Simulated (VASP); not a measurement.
Write the native input for VASP 6.6.1 that does the following.

```
Task                   : band structure
Functional             : PBE
Potentials or basis    : VASP PAW PBE potentials, release 64 (Zn, Sn_d, N)
Cutoff                 : 520 eV
k mesh                 : 10 × 10 × 4
Occupations            : gaussian, width 0.1 eV
Spin                   : no spin polarisation
Further INCAR settings : ALGO = Normal; EDIFF = 1e-07; NBANDS = 32
```

Crystal: Zn2SnN2.

```
Zn Sn N
1.0
     3.37841    0.00000    0.00000
    -1.68921    2.92579    0.00000
     0.00000    0.00000    8.31100
Zn Sn N
2 1 2
Cartesian
  1.6892 0.9753 2.4866
  1.6892 0.9753 5.8244
  0.0000 1.9505 0.0000
  0.0000 1.9505 2.2040
  0.0000 1.9505 6.1070
```

The cell was built by a generator and needn't be a form met in nature.

The input as run:

POSCAR

```
Zn2SnN2
1.0
    3.3784090000      0.0000000000      0.0000000000
   -1.6892050000      2.9257880000      0.0000000000
    0.0000000000      0.0000000000      8.3110000000
Zn Sn N
2 1 2
Direct
    0.6666670000      0.3333330000      0.2991900000
    0.6666670000      0.3333330000      0.7008100000
    0.3333330000      0.6666670000      0.0000000000
    0.3333330000      0.6666670000      0.2651870000
    0.3333330000      0.6666670000      0.7348130000
```

INCAR.step1

```
SYSTEM = Zn2SnN2
ALGO = Normal
EDIFF = 1E-7
ENCUT = 520
GGA = PE
ISIF = 2
ISMEAR = 0
LASPH = .TRUE.
LCHARG = .TRUE.
LREAL = .FALSE.
LWAVE = .FALSE.
NBANDS = 32
NELM = 100
PREC = Accurate
SIGMA = 0.1
```

KPOINTS.step1

```
k-points
0
G
  10 10 4
  0 0 0
```

INCAR.step2

```
SYSTEM = Zn2SnN2
ALGO = Normal
EDIFF = 1E-7
ENCUT = 520
GGA = PE
ICHARG = 11
ISIF = 2
ISMEAR = 0
LASPH = .TRUE.
LCHARG = .FALSE.
LREAL = .FALSE.
LWAVE = .FALSE.
NBANDS = 32
NELM = 100
PREC = Accurate
SIGMA = 0.05
```

KPOINTS.step2

```
path GMKGALHA,LM,KH
20
line-mode
reciprocal
 0.0000000000  0.0000000000  0.0000000000  G
 0.5000000000  0.0000000000  0.0000000000  M

 0.5000000000  0.0000000000  0.0000000000  M
 0.3333333333  0.3333333333  0.0000000000  K

 0.3333333333  0.3333333333  0.0000000000  K
 0.0000000000  0.0000000000  0.0000000000  G

 0.0000000000  0.0000000000  0.0000000000  G
 0.0000000000  0.0000000000  0.5000000000  A

 0.0000000000  0.0000000000  0.5000000000  A
 0.5000000000  0.0000000000  0.5000000000  L

 0.5000000000  0.0000000000  0.5000000000  L
 0.3333333333  0.3333333333  0.5000000000  H

 0.3333333333  0.3333333333  0.5000000000  H
 0.0000000000  0.0000000000  0.5000000000  A

 0.5000000000  0.0000000000  0.5000000000  L
 0.5000000000  0.0000000000  0.0000000000  M

 0.3333333333  0.3333333333  0.0000000000  K
 0.3333333333  0.3333333333  0.5000000000  H
```

Potentials or basis: VASP PAW PBE potentials, release 64 (Zn, Sn_d, N).

Run with:

```sh
$ cat potpaw_PBE.64/Zn/POTCAR potpaw_PBE.64/Sn_d/POTCAR potpaw_PBE.64/N/POTCAR > POTCAR
$ cp INCAR.step1 INCAR
$ cp KPOINTS.step1 KPOINTS
$ mpirun -np 1 vasp_std > vasp.out
$ cp INCAR.step2 INCAR
$ cp KPOINTS.step2 KPOINTS
$ mpirun -np 1 vasp_std > vasp.out
```

Results of the run:

| Property | Result |
| --- | --- |
| Band gap along the path | none (metal or under the smearing width) |

Caveat: the log is that of the step along the path at fixed density, whose energy, stress, charges and moments have no meaning; spin-orbit coupling is left out, which moves the levels of the heavy elements.

Wall time 9.5 min on 1 thread of Intel(R) Xeon(R) Platinum 8375C CPU @ 2.90GHz (Ice Lake), on a shared host, peak memory 0.53 GiB.
